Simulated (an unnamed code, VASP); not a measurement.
Two plane-wave programs on ZrS2

```
Zr S
1.0
     3.64924    0.00000    0.00000
    -1.82462    3.16034    0.00000
     0.00000    0.00000   32.00000
Zr S
1 2
Direct
  0.00000 0.00000 0.50000
  0.33333 0.66667 0.54558
  0.66667 0.33333 0.45442
```

The cell was built by a generator and needn't be a form met in nature.

Alike in both runs: functional PBE; dispersion D3(BJ); k mesh 9 × 9 × 1; occupations gaussian, width 0.02 eV; no spin polarisation.

The unnamed code relaxed the structure, and its values are those at the end. VASP's run is a single point on that final structure, the one shown.

|  | VASP | unnamed code |
| --- | --- | --- |
| version | VASP 6.6.1 | unnamed code |
| potentials or method | VASP PAW PBE potentials, release 64 (Zr_sv, S) | scalar-relativistic, plane waves, PAW |
| plane-wave cutoff (eV) | 520 | 420 |
| valence electrons in the cell | 24 | 24 |

```csv
,VASP,unnamed code,unnamed code less VASP
gap on the k mesh at the Fermi level (eV),1.13,1.13,+0.003
least direct gap on the mesh (eV),1.69,1.68,-0.005
```
